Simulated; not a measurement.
**Energy ranking of TmF structures**

Computed with an electronic-structure code, DFT PBE, scalar-relativistic, plane waves, PAW, and for the lanthanide a 4f-in-core norm-conserving potential. All cells share a 690 eV cutoff and Γ-centred k meshes spaced at most about 0.3 Å⁻¹ (about 0.25 or finer for metals, 2π included). No spin polarisation.

The zero of energy is the elements' standard structures at the same level (F₂ as a molecule); no fitted shifts are applied.

All energies are static (0 K, no zero-point motion). Only the structures computed here compete, so a lower one can exist. Kohn–Sham gaps at this level usually fall short of measured ones.

Invented guesses were relaxed alike, and ends that match in structure were merged. ΔE counts from the first row. Coordination counts F atoms around Tm (those within 1.25 times the shortest such distance or 1.15 times the sum of covalent radii, 1.27 where that leaves under three; a plus sign parts nearer from farther groups; the shortest distance is added where it exceeds 1.18 times the sum of covalent radii). The ends were matched against large subsets of the Crystallography Open Database and the Materials Project, so a missing match doesn't prove that a structure is unreported.

```csv
#,reached from,type and space group,atoms,Å³/atom,coordination,ΔE (meV/atom),gap on mesh (eV),in databases
1,random cell,P4/mmm (No. 123),2,25.0,Tm 2,0,0.00,no match
2,GdO type (F-43m),"zinc blende, F-43m (No. 216)",2,19.8,Tm 4,74,0.30,no match
3,TbSm type (P-6m2),"tungsten carbide, P-6m2 (No. 187)",2,17.6,Tm 6,378,0.00,no match
4,VO type (Fm-3m),"rock salt, Fm-3m (No. 225)",2,16.9,Tm 6,460,0.00,no match
5,DyIn type (Pm-3m),"caesium chloride, Pm-3m (No. 221)",2,17.8,Tm 8,926,0.00,no match
6,LiZn type (Fd-3m),Fd-3m (No. 227),4,23.5,Tm 4+6 from 3.1 Å,1682,0.00,no match
```

The lowest: Space group P4/mmm (No. 123), tetragonal, a = 3.436 Å, c = 4.236 Å. Around Tm lie 2 F at 2.12 Å; F is surrounded by 2 Tm at 2.12 Å. Its energy over the elements is −2.32 eV/atom. It lies below the elements, which doesn't yet make it stable against other compounds or structures. An observed structure of this formula, if there is one, may be missing.

```
CELL_PARAMETERS angstrom
3.43561 0.00000 0.00000
0.00000 3.43561 0.00000
0.00000 0.00000 4.23633
ATOMIC_POSITIONS crystal
Tm 0.50000 0.50000 0.50000
F 0.50000 0.50000 0.00000
```

The second: Space group F-43m (No. 216), cubic, a = 5.410 Å. Around Tm lie 4 F at 2.34 Å; around F lie 4 Tm at 2.34 Å. Counting F atoms around Tm, the first has Tm 2 and the second has Tm 4. Cells relaxed within their symmetry can be saddle points.

```yaml
crystal:
  lattice:
    - [0.00000, 2.70521, 2.70521]
    - [2.70521, 0.00000, 2.70521]
    - [2.70521, 2.70521, 0.00000]
  atoms:
    - { symbol: Tm, position: [0.00000, 0.00000, 0.00000] }
    - { symbol: F, position: [0.25000, 0.25000, 0.25000] }
```

Some candidate types were left out of the draw beforehand, so a known form may be missing.

The lanthanide is trivalent by construction, without f bands, f moments or other valences. The reference runs of the other elements, and any phases without the lanthanide, used 420 eV, which shifts energies against them by under 10 meV/atom. The lanthanide's reference is the lowest of its hcp, dhcp and fcc cells.
